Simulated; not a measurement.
## Field gradients at the nuclei in Sn2S3 under strain

The cell is an entry of the Crystallography Open Database (COD), relaxed with PBE at fixed cell and then changed (z stretched by 1 %, ions relaxed).

```yaml
crystal:
  lattice:
    - [8.86400, 0.00000, 0.00000]
    - [0.00000, 3.74700, 0.00000]
    - [0.00000, 0.00000, 14.16020]
  atoms:
    - { symbol: Sn, position: [0.16505, 0.25000, 0.94716] }
    - { symbol: Sn, position: [0.83495, 0.75000, 0.05284] }
    - { symbol: Sn, position: [0.66505, 0.25000, 0.55284] }
    - { symbol: Sn, position: [0.33495, 0.75000, 0.44716] }
    - { symbol: Sn, position: [0.48897, 0.75000, 0.83120] }
    - { symbol: Sn, position: [0.51103, 0.25000, 0.16880] }
    - { symbol: Sn, position: [0.98897, 0.75000, 0.66880] }
    - { symbol: Sn, position: [0.01103, 0.25000, 0.33120] }
    - { symbol: S, position: [0.28820, 0.25000, 0.78645] }
    - { symbol: S, position: [0.71180, 0.75000, 0.21355] }
    - { symbol: S, position: [0.78820, 0.25000, 0.71355] }
    - { symbol: S, position: [0.21180, 0.75000, 0.28645] }
    - { symbol: S, position: [0.97871, 0.75000, 0.89255] }
    - { symbol: S, position: [0.02129, 0.25000, 0.10745] }
    - { symbol: S, position: [0.47871, 0.75000, 0.60745] }
    - { symbol: S, position: [0.52129, 0.25000, 0.39255] }
    - { symbol: S, position: [0.34237, 0.75000, 0.00413] }
    - { symbol: S, position: [0.65763, 0.25000, 0.99587] }
    - { symbol: S, position: [0.84237, 0.75000, 0.49587] }
    - { symbol: S, position: [0.15763, 0.25000, 0.50413] }
```

Atoms are numbered from 1 in the order listed; like atoms form one site, named after its first atom.

Method: Kohn–Sham DFT, PBE, plane waves and PAW, scalar-relativistic, 420 eV cutoff, Γ-centred 4×9×3 k-points, Fermi–Dirac smearing 0.02 eV.

V_zz is the principal component of the electric field gradient with the largest magnitude, η = (V_xx − V_yy)/V_zz and C_Q = eQV_zz/h. ν_Q = 3|C_Q|/[2I(2I − 1)].

³³S: I = 3/2, Q = -69.40 mb. Quadrupole moments are those of Pyykkö's year-2017 table.

```csv
site,atoms (order as listed),first shell,C_Q (MHz),η,ν_Q (MHz)
S9,"9, 10, 11, 12",3 Sn at 2.52–2.66 Å,-8.87,0.08,4.43
S13,"13, 14, 15, 16",3 Sn at 2.60–2.61 Å; also 1 Sn at 3.17 Å,6.37,0.23,3.19
S17,"17, 18, 19, 20",3 Sn at 2.58–2.77 Å; also 2 Sn at 3.34 Å,9.06,0.89,4.53
```

At S13 V_zz stands upright on the plane through its three neighbours (within 12°).

Sn has no stable isotope with a ground-state quadrupole moment in the table, so these sites are left out.

Without spin–orbit coupling (the program notes it for Sn) the gradients can shift by some per cent, and by up to a factor of two, as the program warns.

Timing: the run behind this (20 atoms in its input) took 1.7 min of wall time on 4 threads of Arm Neoverse V1, with a peak memory of 2.2 GiB. The command was `dft run input.yaml --threads 4 --pin off --max-ram 8192MiB --backend cpu --events-out ev --progress --plain --runs-dir out`. The host was shared, and the program was a development build.
